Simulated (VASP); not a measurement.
Write the native input for VASP 6.6.1 that does the following.

- Task: relaxation of the atoms
- Functional: LDA
- Potentials or basis: VASP PAW LDA potentials, release 64 (Si, Co)
- Cutoff: 520 eV
- k mesh: 13 × 13 × 1
- Occupations: methfessel-paxton, width 0.1 eV
- Spin: no spin polarisation
- Further INCAR settings: ALGO = Normal; EDIFF = 1e-06; IBRION = 2; EDIFFG = -0.02; NSW = 40

The structure of CoSi2 lies in POSCAR:

```
CoSi2
1.0
    3.8402969286      0.0000000000      0.0000000000
   -1.9201484643      3.3257946983      0.0000000000
    0.0000000000      0.0000000000     17.6320000000
Si Co
4 2
Direct
    0.6666666667      0.3333333333      0.3686479129
    0.3333333333      0.6666666667      0.4562159710
    0.0000000000      0.0000000000      0.5437840290
    0.6666666667      0.3333333333      0.6313520871
    0.0000000000      0.0000000000      0.4124319419
    0.3333333333      0.6666666667      0.5875680581
```

The cell was built by a generator and needn't be a form met in nature.

The input as run:

INCAR

```
SYSTEM = CoSi2
PREC = Accurate
ENCUT = 520
EDIFF = 1E-6
ISMEAR = 1
SIGMA = 0.1
LREAL = .False.
LASPH = .True.
NELM = 150
ALGO = Normal
ISIF = 2
LWAVE = .False.
LCHARG = .False.
GGA = CA
IBRION = 2
NSW = 40
EDIFFG = -0.02
```

KPOINTS

```
Automatic mesh
0
Gamma
  13 13 1
  0 0 0
```

Potentials or basis: VASP PAW LDA potentials, release 64 (Si, Co).

Command:

```sh
$ cat potpaw_LDA.64/Si/POTCAR potpaw_LDA.64/Co/POTCAR > POTCAR
$ mpirun -np 1 vasp_std > vasp.out
```

It gave:

```
Energy gained by relaxing    : 43.0 meV/atom
Ionic steps                  : 8
Largest force after relaxing : 0.018 eV/Å
Band gap on the k mesh       : none (metal or under the smearing width)
```

Run time: 9.2 min on 1 thread of Intel(R) Xeon(R) Platinum 8259CL CPU @ 2.50GHz (Skylake/Cascade Lake), on a shared host, peak memory 0.33 GiB.
